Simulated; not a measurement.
Method: DFT PBE, scalar-relativistic, plane waves, PAW. Cutoff 420 eV, Γ-centred meshes of about 0.25 Å⁻¹ or finer for metals and 0.3 Å⁻¹ for insulators (2π included), Gaussian smearing. Collinear spin where magnetic atoms keep a moment.

These are static total energies at zero pressure.

Compare these two cells of VHg2N2, each relaxed at this level.

A. (no moments)

```
CELL_PARAMETERS angstrom
3.68515 0.00000 0.00000
0.00000 3.68515 0.00000
0.00000 0.00000 6.67270
ATOMIC_POSITIONS crystal
V 0.00000 0.00000 0.70652
Hg 0.00000 0.00000 0.29280
Hg 0.50000 0.50000 0.03211
N 0.50000 0.00000 0.67368
N 0.00000 0.50000 0.67368
```

B. (ferromagnetic moments up to 0.8 μB)

```
CELL_PARAMETERS angstrom
-1.92224 1.92224 5.33794
1.92224 -1.92224 5.33794
1.92224 1.92224 -5.33794
ATOMIC_POSITIONS crystal
V 0.00000 0.00000 0.00000
Hg 0.37063 0.37063 0.00000
Hg 0.62937 0.62937 0.00000
N 0.16733 0.16733 0.00000
N 0.83268 0.83268 0.00000
```

Question: Which would you expect to be lower, and how large is the difference?

Answer: A is lower, by 265 meV/atom. A has space group P4mm (No. 99), 18.1 Å³/atom and no gap on its mesh; B has space group I4/mmm (No. 139), 15.8 Å³/atom and no gap. Counting N atoms around Hg and V (those within 1.25 times the shortest such distance or 1.15 times the sum of covalent radii; the shortest distance is added where it is long for a bond; a slash parts the counts of unlike sites), A has V 4, Hg 4 from 3.0 Å/4 from 3.1 Å and B has V 2, Hg 1. Their magnetic states differ too. The lower one is the more open, so pressure narrows the difference. Even the lower one lies +0.41 eV/atom against the reference forms of the elements (uncorrected), so neither is stable at this level. In A, V has 4 N at 1.86 Å, 1 Hg at 2.76 Å and 4 Hg at 3.39 Å; Hg on its first site is surrounded by 1 V at 2.76 Å, 4 Hg at 3.13 Å and 4 N at 3.14 Å; around N lie 2 V at 1.86 Å, 4 N at 2.61 Å and 4 Hg at 3.02–3.14 Å; 1 more site not described. In B, around V lie 2 N at 1.79 Å and 8 Hg at 3.05 Å; around Hg lie 1 N at 2.17 Å, 4 N at 2.75 Å, 1 Hg at 2.76 Å and 4 V at 3.05 Å; N has 1 V at 1.79 Å and 1 Hg at 2.17 Å. Both come from trial cells of a structure search, whose lowest cell (Amm2, 17.8 Å³/atom) lies 0.46 eV/atom below the lower of the two.

Spin–orbit coupling, which can matter for Hg, is left out. The magnetic state reached may not be the lowest. Trial moments fell under 0.15 μB along the way in P4mm; another start might hold them. With atoms moved at random, A (by 0.46 eV/atom) fell into a lower structure. B had no clear such test and can be a saddle point. Some types were kept out of the candidates beforehand, so the set may lack a known form.

Wall times, where recorded: PBE cell relaxation (4 runs, 5 atoms), 1.9 to 12 min each on one thread; PBE phonon run, 6.1 min on 3 threads. They ran on Intel Xeon at 2.7 GHz. Launch command of the longest: `dft run input.yaml --threads 1 --pin off --max-ram 2560MiB --backend cpu --events-out ev --progress --plain --runs-dir out`. The times give a sense of scale, and aren't a controlled comparison. The hosts were shared with other jobs. The program was a development build.
